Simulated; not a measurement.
Na2CO3: from a trial structure to a relaxed crystal

Computed with DFT PBE, scalar-relativistic, plane waves, PAW. Cutoff 420 eV, Γ-centred k mesh, Gaussian smearing, no spin polarisation in the final step.

A relaxed cell is given with its space group left out.

```
Na C O
1.0
     2.79891    0.00000    0.00000
    -1.39945    2.42393    0.00000
     0.00000    0.00000    8.61131
Na C O
2 1 3
Direct
  0.33333 0.66667 0.32625
  0.66667 0.33333 0.67375
  0.00000 0.00000 0.00000
  0.33333 0.66667 0.89241
  0.66667 0.33333 0.10759
  0.00000 0.00000 0.50000
```

Energies over the elements count from the elements' standard structures at the same level (O₂ as a molecule), with no empirical corrections.

Q: What space group does it have?

A: P-3m1 (No. 164). Conventional cell: a = 2.799 Å, c = 8.611 Å. Na is coordinated by 3 O at 2.20 Å, 3 O at 2.48 Å and 6 Na at 2.80 Å (next C at 3.24 Å); around C lie 6 O at 1.86 Å; around O on Wyckoff site d (2 atoms of the primitive cell) lie 3 C at 1.86 Å; O on Wyckoff site b (1 atom of the primitive cell) is coordinated by 6 Na at 2.20 Å and 6 O at 2.80 Å.

Q: What is its formation energy per atom?

A: 0.10 eV/atom.

Q: Is it a metal?

A: Yes, bands cross the Fermi level on the 18×18×6 mesh.

The final run used a 18×18×6 mesh on its 6-atom cell and 0.10 eV smearing. For metals, differences of a few meV/atom aren't resolved. The cell came from a trial start, so Na2CO3 may not exist in this structure.

Cost: 3 runs of about 3.4 core-minutes in all, on Arm Neoverse V2 (shared hosts).